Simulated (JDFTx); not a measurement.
# CuO (Pm-3m) in JDFTx: reference runs

How does CuO come out in PBE? The cell is run as given and disturbed, then over a range of volumes.

Everything below comes from runs of JDFTx 1.7.0 (patched build). Logs are shortened: lines on timing, memory, paths and dates and some standing lists are left out, and cuts for length are marked. The log counts tension as positive stress, the text compression.

## Step 1: Starting point

The structure is cubic, space group Pm-3m (No. 221). Conventional cell: a = 2.553 Å, b = 2.553 Å, c = 2.553 Å, α = 90.00°, β = 90.00°, γ = 90.00°. Cu (site symmetry m-3m) has 8 O at 2.21 Å as nearest neighbours. O (site symmetry m-3m) is surrounded by 8 Cu at 2.21 Å.

Measurements of this composition are mostly on another form, of space group No. 15.

## Step 2: Single point, PBE

File CuO.in:

```
lattice \
    4.8236215721     0.0000000000     0.0000000000 \
    0.0000000000     4.8236215721     0.0000000000 \
    0.0000000000     0.0000000000     4.8236215721
coords-type Lattice
ion Cu     0.0000000000     0.0000000000     0.0000000000 1
ion O      0.5000000000     0.5000000000     0.5000000000 1

ion-species pseudo/Cu.upf
ion-species pseudo/O.upf
elec-cutoff 46 368
elec-ex-corr gga-PBE
kpoint-folding 10 10 10
elec-smearing Fermi 0.0018374661
elec-n-bands 19
electronic-SCF nIterations 100 energyDiffThreshold 1e-09
electronic-minimize nIterations 30 energyDiffThreshold 1e-7
converge-empty-states yes
forces-output-coords Cartesian

dump-name run.$VAR
dump End Ecomponents EigStats BandEigs Kpoints Forces Stress ElecDensity Dtot KEdensity
```

Potentials or basis: PseudoDojo-SR-PBE-0.5-standard with smoothed tails.

On the command line:

```bash
> jdftx -c 1 -i CuO.in -o CuO.out
```

Standard output:

```text
*************** JDFTx 1.7.0 (patched build) ***************

Input parsed successfully to the following command list (including defaults):
[... the input with its defaults ...]

---------- Setting up symmetries ----------

Found 48 point-group symmetries of the bravais lattice
Found 48 space-group symmetries with basis
Applied RMS atom displacement 0 bohrs to make symmetries exact.

---------- Initializing the Grid ----------
R =
[      4.82362            0            0  ]
[            0      4.82362            0  ]
[            0            0      4.82362  ]
unit cell volume = 112.233
G =
[    1.30259          0          0  ]
[          0    1.30259          0  ]
[          0          0    1.30259  ]
Minimum fftbox size, Smin = [  44  44  44  ]
Chosen fftbox size, S = [  48  48  48  ]

---------- Initializing tighter grid for wavefunction operations ----------
R =
[      4.82362            0            0  ]
[            0      4.82362            0  ]
[            0            0      4.82362  ]
unit cell volume = 112.233
G =
[    1.30259          0          0  ]
[          0    1.30259          0  ]
[          0          0    1.30259  ]
Minimum fftbox size, Smin = [  32  32  32  ]
Chosen fftbox size, S = [  32  32  32  ]

---------- Exchange Correlation functional ----------
Initalized PBE GGA exchange.
Initalized PBE GGA correlation.

---------- Setting up pseudopotentials ----------
Width of ionic core gaussian charges (only for fluid interactions / plotting) set to 0

Reading pseudopotential file 'pseudo/Cu.upf':
  'Cu' pseudopotential, 'PBE' functional
  Generated using ONCVPSP code by D. R. Hamann
  19 valence electrons, 4 orbitals, 6 projectors, 1001 radial grid points, with lMax = 2
    3S    l: 0   occupation:  2.0   eigenvalue: -4.215294
    3P    l: 1   occupation:  6.0   eigenvalue: -2.651240
    3D    l: 2   occupation: 10.0   eigenvalue: -0.185165
    4S    l: 0   occupation:  1.0   eigenvalue: -0.169411
  Core radius for overlap checks: 1.70 bohrs.

Reading pseudopotential file 'pseudo/O.upf':
  'O' pseudopotential, 'PBE' functional
  Generated using ONCVPSP code by D. R. Hamann
  6 valence electrons, 2 orbitals, 5 projectors, 936 radial grid points, with lMax = 2
    2S    l: 0   occupation:  2.0   eigenvalue: -0.880572
    2P    l: 1   occupation:  4.0   eigenvalue: -0.331869
  Core radius for overlap checks: 1.39 bohrs.

Initialized 2 species with 2 total atoms.

Folded 1 k-points by 10x10x10 to 1000 k-points.

---------- Setting up k-points, bands, fillings ----------
Reduced to 56 k-points under symmetry.
Computing the number of bands and number of electrons
Calculating initial fillings.
nElectrons:  25.000000   nBands: 19   nStates: 56

----- Setting up reduced wavefunction bases (one per k-point) -----
average nbasis = 1673.215 , ideal nbasis = 1672.440

---------- Setting up ewald sum ----------
Optimum gaussian width for ewald sums = 1.714398 bohr.
Real space sum over 1331 unit cells with max indices [  5  5  5  ]
Reciprocal space sum over 2197 terms with max indices [  6  6  6  ]

---------- Allocating electronic variables ----------
Initializing wave functions:  linear combination of atomic orbitals
Note: number of bands (19) exceeds available atomic orbitals (14)
Cu pseudo-atom occupations:   s ( 2 1 )  p ( 6 )  d ( 10 )
O pseudo-atom occupations:   s ( 2 )  p ( 4 )
	FillingsUpdate:  mu: +0.791792431  nElectrons: 25.000000
LCAOMinimize: Iter:   0  F: -201.0927095319918578  |grad|_K:  1.074e-02  alpha:  1.000e+00
	FillingsUpdate:  mu: +0.668078969  nElectrons: 25.000000
LCAOMinimize: Iter:   1  F: -201.3627364853529400  |grad|_K:  5.746e-03  alpha:  3.170e-01  linmin:  1.260e-01  cgtest: -7.943e-01
LCAOMinimize: 	Bad step direction: g.d > 0.
[... 15 lines of inner loops ...]
LCAOMinimize: Iter:   7  F: -201.4278678167787007  |grad|_K:  1.311e-06  alpha:  2.319e-01  linmin:  3.907e-04  cgtest: -7.248e-04
	FillingsUpdate:  mu: +0.590178972  nElectrons: 25.000000
LCAOMinimize: Iter:   8  F: -201.4278678259478284  |grad|_K:  4.290e-08  alpha:  5.292e-01  linmin:  4.517e-02  cgtest: -9.121e-02
LCAOMinimize: Converged (|Delta F|<1.000000e-06 for 2 iters).

-------- Electronic minimization -----------
Will mix electronic density at each iteration.
	FillingsUpdate:  mu: +0.590178972  nElectrons: 25.000000
	FillingsUpdate:  mu: +0.587512665  nElectrons: 25.000000
SCF: Cycle:  0   F: -201.446802681293349   dF: -1.893e-02   |Residual|: 5.290e-02   |deigs|: 1.064e-01
	FillingsUpdate:  mu: +0.591599884  nElectrons: 25.000000
SCF: Cycle:  1   F: -201.447206205964193   dF: -4.035e-04   |Residual|: 3.258e-02   |deigs|: 1.626e-02
	FillingsUpdate:  mu: +0.590890408  nElectrons: 25.000000
SCF: Cycle:  2   F: -201.448905923011750   dF: -1.700e-03   |Residual|: 1.365e-02   |deigs|: 5.818e-03
	FillingsUpdate:  mu: +0.591210367  nElectrons: 25.000000
SCF: Cycle:  3   F: -201.449014142823046   dF: -1.082e-04   |Residual|: 1.912e-03   |deigs|: 1.476e-03
	FillingsUpdate:  mu: +0.590685930  nElectrons: 25.000000
SCF: Cycle:  4   F: -201.449015646739809   dF: -1.504e-06   |Residual|: 9.828e-04   |deigs|: 4.956e-04
	FillingsUpdate:  mu: +0.590801750  nElectrons: 25.000000
SCF: Cycle:  5   F: -201.449016025180640   dF: -3.784e-07   |Residual|: 4.582e-04   |deigs|: 1.242e-04
	FillingsUpdate:  mu: +0.590814895  nElectrons: 25.000000
SCF: Cycle:  6   F: -201.449016040774211   dF: -1.559e-08   |Residual|: 2.909e-04   |deigs|: 2.463e-05
	FillingsUpdate:  mu: +0.590852653  nElectrons: 25.000000
SCF: Cycle:  7   F: -201.449016076472873   dF: -3.570e-08   |Residual|: 7.098e-05   |deigs|: 5.463e-05
	FillingsUpdate:  mu: +0.590843521  nElectrons: 25.000000
SCF: Cycle:  8   F: -201.449016079498790   dF: -3.026e-09   |Residual|: 1.366e-05   |deigs|: 2.025e-05
	FillingsUpdate:  mu: +0.590839866  nElectrons: 25.000000
SCF: Cycle:  9   F: -201.449016079536932   dF: -3.814e-11   |Residual|: 1.613e-05   |deigs|: 1.021e-05
	FillingsUpdate:  mu: +0.590841180  nElectrons: 25.000000
SCF: Cycle: 10   F: -201.449016079676824   dF: -1.399e-10   |Residual|: 7.079e-06   |deigs|: 5.983e-05
SCF: Converged (|Delta E|<1.000000e-09 for 2 iters).

Setting wave functions to eigenvectors of Hamiltonian
Converging empty states (this may take a while): |deigs|: 1.420e-04

# Stress tensor in Cartesian coordinates [Eh/a0^3]:
[ -0.000695907            0            0  ]
[            0 -0.000695907            0  ]
[            0            0 -0.000695907  ]

# Ionic positions in lattice coordinates:
ion Cu   0.000000000000000   0.000000000000000   0.000000000000000 1
ion O   0.500000000000000   0.500000000000000   0.500000000000000 1

# Forces in Cartesian coordinates:
force Cu  -0.000000000000000   0.000000000000000   0.000000000000000 1
force O   0.000000000000000  -0.000000000000000   0.000000000000000 1

# Energy components:
   Eewald =     -135.7121906176197967
       EH =       59.7531709227067154
     Eloc =     -164.9073193910377881
      Enl =      -36.0792191836928566
      Exc =      -27.5088963258448658
 Exc_core =        4.6114027076649178
       KE =       98.3948492228198717
-------------------------------------
     Etot =     -201.4482026650038051
       TS =        0.0008134146730198
-------------------------------------
        F =     -201.4490160796768237

IonicMinimize: Iter:   0  F: -201.449016079676824  |grad|_K:        nan
IonicMinimize: None of the convergence criteria satisfied after 0 iterations.

#--- Lowdin population analysis ---
# oxidation-state Cu +0.997
# oxidation-state O -0.872

Dumping 'run.eigStats' ...
	eMin: -3.535747 at state 0 ( [ +0.000000 +0.000000 +0.000000 ] spin 0 )
	HOMO: +0.590006 at state 10 ( [ +0.000000 +0.100000 +0.500000 ] spin 0 )
	mu  : +0.590844
	LUMO: +0.591297 at state 44 ( [ +0.200000 +0.400000 +0.500000 ] spin 0 )
	eMax: +1.577877 at state 17 ( [ +0.000000 +0.300000 +0.500000 ] spin 0 )
	HOMO-LUMO gap: +0.001290
	Optical gap  : +0.014173 at state 10 ( [ +0.000000 +0.100000 +0.500000 ] spin 0 )
Done!
```

Wall time 46 s (1 thread of Arm Neoverse V2, shared host); peak memory 0.11 GiB.

Results:

| Quantity | Value |
| --- | --- |
| Free energy | -5481.7070 eV |
| Pressure | 20.5 GPa |
| Band gap on the k mesh | none (metal or under the smearing width) |
| Loewdin charges | Cu +1.00; O -0.87 e |

Caveat: the atomic charges don't sum to the cell's charge; so large a pressure means that the cell lies far from this level's equilibrium, or that cutoff or potentials fall short; an odd number of electrons without spin polarisation forces a metal; a magnetic or distorted state may lie lower; the run has no spin polarisation; semilocal functionals often make such compounds metallic where correlation or magnetic order opens a gap, which also shifts bond lengths.

## Step 3: Single point, PBE (atoms moved at random, drawn with an rms of 0.05 Å)

Edit CuO.in of step 2 so:

```diff
@@ -5,4 +5,4 @@
 coords-type Lattice
-ion Cu     0.0000000000     0.0000000000     0.0000000000 1
-ion O      0.5000000000     0.5000000000     0.5000000000 1
+ion Cu     0.0128940000     0.0027470000    -0.0036670000 1
+ion O      0.4837610000     0.5022690000     0.5003640000 1
 
@@ -21,2 +21,2 @@
 dump-name run.$VAR
-dump End Ecomponents EigStats BandEigs Kpoints Forces Stress ElecDensity Dtot KEdensity
+dump End Ecomponents EigStats BandEigs Kpoints Forces Stress
```

Potentials or basis: PseudoDojo-SR-PBE-0.5-standard with smoothed tails.

On the command line:

```bash
> jdftx -c 1 -i CuO.in -o CuO.out
```

Standard output:

```text
*************** JDFTx 1.7.0 (patched build) ***************

Input parsed successfully to the following command list (including defaults):
[... the input with its defaults ...]

---------- Setting up symmetries ----------

Found 48 point-group symmetries of the bravais lattice
Found 1 space-group symmetries with basis
Applied RMS atom displacement 0 bohrs to make symmetries exact.

---------- Initializing the Grid ----------
R =
[      4.82362            0            0  ]
[            0      4.82362            0  ]
[            0            0      4.82362  ]
unit cell volume = 112.233
G =
[    1.30259          0          0  ]
[          0    1.30259          0  ]
[          0          0    1.30259  ]
Minimum fftbox size, Smin = [  44  44  44  ]
Chosen fftbox size, S = [  48  48  48  ]

---------- Initializing tighter grid for wavefunction operations ----------
R =
[      4.82362            0            0  ]
[            0      4.82362            0  ]
[            0            0      4.82362  ]
unit cell volume = 112.233
G =
[    1.30259          0          0  ]
[          0    1.30259          0  ]
[          0          0    1.30259  ]
Minimum fftbox size, Smin = [  32  32  32  ]
Chosen fftbox size, S = [  32  32  32  ]

---------- Exchange Correlation functional ----------
Initalized PBE GGA exchange.
Initalized PBE GGA correlation.

---------- Setting up pseudopotentials ----------
Width of ionic core gaussian charges (only for fluid interactions / plotting) set to 0

Reading pseudopotential file 'pseudo/Cu.upf':
  'Cu' pseudopotential, 'PBE' functional
  Generated using ONCVPSP code by D. R. Hamann
  19 valence electrons, 4 orbitals, 6 projectors, 1001 radial grid points, with lMax = 2
    3S    l: 0   occupation:  2.0   eigenvalue: -4.215294
    3P    l: 1   occupation:  6.0   eigenvalue: -2.651240
    3D    l: 2   occupation: 10.0   eigenvalue: -0.185165
    4S    l: 0   occupation:  1.0   eigenvalue: -0.169411
  Core radius for overlap checks: 1.70 bohrs.

Reading pseudopotential file 'pseudo/O.upf':
  'O' pseudopotential, 'PBE' functional
  Generated using ONCVPSP code by D. R. Hamann
  6 valence electrons, 2 orbitals, 5 projectors, 936 radial grid points, with lMax = 2
    2S    l: 0   occupation:  2.0   eigenvalue: -0.880572
    2P    l: 1   occupation:  4.0   eigenvalue: -0.331869
  Core radius for overlap checks: 1.39 bohrs.

Initialized 2 species with 2 total atoms.

Folded 1 k-points by 10x10x10 to 1000 k-points.

---------- Setting up k-points, bands, fillings ----------
Adding inversion symmetry to k-mesh for non-inversion-symmetric unit cell.
Reduced to 504 k-points under symmetry.
Computing the number of bands and number of electrons
Calculating initial fillings.
nElectrons:  25.000000   nBands: 19   nStates: 504

----- Setting up reduced wavefunction bases (one per k-point) -----
average nbasis = 1673.215 , ideal nbasis = 1672.440

---------- Setting up ewald sum ----------
Optimum gaussian width for ewald sums = 1.714398 bohr.
Real space sum over 1331 unit cells with max indices [  5  5  5  ]
Reciprocal space sum over 2197 terms with max indices [  6  6  6  ]

---------- Allocating electronic variables ----------
Initializing wave functions:  linear combination of atomic orbitals
Note: number of bands (19) exceeds available atomic orbitals (14)
Cu pseudo-atom occupations:   s ( 2 1 )  p ( 6 )  d ( 10 )
O pseudo-atom occupations:   s ( 2 )  p ( 4 )
	FillingsUpdate:  mu: +0.789942081  nElectrons: 25.000000
LCAOMinimize: Iter:   0  F: -201.0899926441220202  |grad|_K:  3.613e-03  alpha:  1.000e+00
	FillingsUpdate:  mu: +0.669733410  nElectrons: 25.000000
LCAOMinimize: Iter:   1  F: -201.3600740406910461  |grad|_K:  1.921e-03  alpha:  3.202e-01  linmin:  1.292e-01  cgtest: -8.085e-01
LCAOMinimize: 	Bad step direction: g.d > 0.
[... 15 lines of inner loops ...]
LCAOMinimize: Iter:   7  F: -201.4267555969726402  |grad|_K:  1.520e-07  alpha:  2.474e-01  linmin:  1.072e-04  cgtest:  3.342e-04
	FillingsUpdate:  mu: +0.591041094  nElectrons: 25.000000
LCAOMinimize: Iter:   8  F: -201.4267555982482918  |grad|_K:  1.293e-08  alpha:  6.081e-01  linmin:  2.693e-03  cgtest: -1.354e-02
LCAOMinimize: Converged (|Delta F|<1.000000e-06 for 2 iters).

-------- Electronic minimization -----------
Will mix electronic density at each iteration.
	FillingsUpdate:  mu: +0.591041094  nElectrons: 25.000000
	FillingsUpdate:  mu: +0.588125265  nElectrons: 25.000000
SCF: Cycle:  0   F: -201.446360854907510   dF: -1.961e-02   |Residual|: 5.408e-02   |deigs|: 1.078e-01
	FillingsUpdate:  mu: +0.591928048  nElectrons: 25.000000
SCF: Cycle:  1   F: -201.446738736449163   dF: -3.779e-04   |Residual|: 3.432e-02   |deigs|: 1.539e-02
	FillingsUpdate:  mu: +0.591109559  nElectrons: 25.000000
SCF: Cycle:  2   F: -201.448655978270779   dF: -1.917e-03   |Residual|: 1.384e-02   |deigs|: 6.155e-03
	FillingsUpdate:  mu: +0.591434749  nElectrons: 25.000000
SCF: Cycle:  3   F: -201.448761520963899   dF: -1.055e-04   |Residual|: 1.897e-03   |deigs|: 1.485e-03
	FillingsUpdate:  mu: +0.590880368  nElectrons: 25.000000
SCF: Cycle:  4   F: -201.448762956046465   dF: -1.435e-06   |Residual|: 1.107e-03   |deigs|: 5.421e-04
	FillingsUpdate:  mu: +0.590967715  nElectrons: 25.000000
SCF: Cycle:  5   F: -201.448763343573262   dF: -3.875e-07   |Residual|: 6.905e-04   |deigs|: 1.008e-04
	FillingsUpdate:  mu: +0.591048661  nElectrons: 25.000000
SCF: Cycle:  6   F: -201.448763496179481   dF: -1.526e-07   |Residual|: 2.114e-04   |deigs|: 7.577e-05
	FillingsUpdate:  mu: +0.591081365  nElectrons: 25.000000
SCF: Cycle:  7   F: -201.448763513744836   dF: -1.757e-08   |Residual|: 1.252e-04   |deigs|: 4.815e-05
	FillingsUpdate:  mu: +0.591063040  nElectrons: 25.000000
SCF: Cycle:  8   F: -201.448763521762174   dF: -8.017e-09   |Residual|: 2.126e-05   |deigs|: 3.572e-05
	FillingsUpdate:  mu: +0.591060562  nElectrons: 25.000000
SCF: Cycle:  9   F: -201.448763522035193   dF: -2.730e-10   |Residual|: 9.563e-06   |deigs|: 2.198e-05
	FillingsUpdate:  mu: +0.591061671  nElectrons: 25.000000
SCF: Cycle: 10   F: -201.448763522123954   dF: -8.876e-11   |Residual|: 2.189e-06   |deigs|: 1.841e-05
SCF: Converged (|Delta E|<1.000000e-09 for 2 iters).

Setting wave functions to eigenvectors of Hamiltonian
Converging empty states (this may take a while): |deigs|: 5.551e-04

# Stress tensor in Cartesian coordinates [Eh/a0^3]:
[ -0.000710695 -1.81987e-07  1.46208e-06  ]
[ -1.81987e-07  -0.00071751 -2.40042e-08  ]
[  1.46208e-06 -2.40042e-08 -0.000717354  ]

# Ionic positions in lattice coordinates:
ion Cu   0.012894000000000   0.002747000000000  -0.003667000000000 1
ion O   0.483761000000000   0.502269000000000   0.500364000000000 1

# Forces in Cartesian coordinates:
force Cu  -0.003405317854691  -0.000063994684370   0.000522381202181 1
force O   0.003409160490278   0.000062337624152  -0.000512396632775 1

# Energy components:
   Eewald =     -135.6694638574386431
       EH =       59.7927331313551633
     Eloc =     -164.9910925110069400
      Enl =      -36.0796344213733491
      Exc =      -27.5097756429444651
 Exc_core =        4.6114028900262758
       KE =       98.3978960349381140
-------------------------------------
     Etot =     -201.4479343764438113
       TS =        0.0008291456801560
-------------------------------------
        F =     -201.4487635221239543

IonicMinimize: Iter:   0  F: -201.448763522123954  |grad|_K:  1.990e-03
IonicMinimize: None of the convergence criteria satisfied after 0 iterations.

#--- Lowdin population analysis ---
# oxidation-state Cu +0.998
# oxidation-state O -0.873

Dumping 'run.eigStats' ...
	eMin: -3.535816 at state 0 ( [ +0.000000 +0.000000 +0.000000 ] spin 0 )
	HOMO: +0.591001 at state 502 ( [ +0.500000 +0.500000 +0.400000 ] spin 0 )
	mu  : +0.591062
	LUMO: +0.591646 at state 208 ( [ +0.200000 +0.500000 -0.400000 ] spin 0 )
	eMax: +1.577723 at state 257 ( [ +0.300000 +0.000000 +0.500000 ] spin 0 )
	HOMO-LUMO gap: +0.000644
	Optical gap  : +0.000947 at state 502 ( [ +0.500000 +0.500000 +0.400000 ] spin 0 )
Done!
```

Wall time 6.3 min (1 thread of Arm Neoverse V2, shared host); peak memory 0.69 GiB.

What came out:

```
Free energy            : -5481.7001 eV
Pressure               : 21.0 GPa
Largest force          : 0.177 eV/Å
Band gap on the k mesh : none (metal or under the smearing width)
Loewdin charges        : Cu +1.00; O -0.87 e
```

Forces on the atoms (eV/Å):
```
Cu  -0.175 -0.003  0.027
O    0.175  0.003 -0.026
```

Caveat: the atomic charges don't sum to the cell's charge; an odd number of electrons without spin polarisation forces a metal; a magnetic or distorted state may lie lower; the run has no spin polarisation; semilocal functionals often make such compounds metallic where correlation or magnetic order opens a gap, which also shifts bond lengths.

## Step 4: Equation of state, PBE, 7.82 Å³/atom (volume scaled by 0.94)

File CuO.in:

```
lattice \
    4.7251526857     0.0000000000     0.0000000000 \
    0.0000000000     4.7251526857     0.0000000000 \
    0.0000000000     0.0000000000     4.7251526857
coords-type Lattice
ion Cu     0.0000000000     0.0000000000     0.0000000000 1
ion O      0.5000000000     0.5000000000     0.5000000000 1

ion-species pseudo/Cu.upf
ion-species pseudo/O.upf
elec-cutoff 46 368
elec-ex-corr gga-PBE
kpoint-folding 10 10 10
elec-smearing Fermi 0.0018374661
elec-n-bands 19
electronic-SCF nIterations 100 energyDiffThreshold 1e-09
electronic-minimize nIterations 30 energyDiffThreshold 1e-7
forces-output-coords Cartesian

dump-name run.$VAR
dump End Ecomponents EigStats BandEigs Kpoints Forces Stress ElecDensity Dtot KEdensity
```

On the command line:

```bash
> jdftx -c 1 -i CuO.in -o CuO.out
```

Run time: 45 s. Hardware: 1 thread of Arm Neoverse V2, shared host; peak memory 0.11 GiB.

The run converged. Its results:

```yaml
Free_energy: -5481.5237 eV
Pressure: 39.3 GPa
Band_gap_on_the_k_mesh: none (metal or under the smearing width)
Loewdin_charges: Cu +1.01; O -0.89 e
```

Caveat: an odd number of electrons without spin polarisation forces a metal; a magnetic or distorted state may lie lower; the run has no spin polarisation; semilocal functionals often make such compounds metallic where correlation or magnetic order opens a gap, which also shifts bond lengths.

(Part 1 of 2 ends here.)
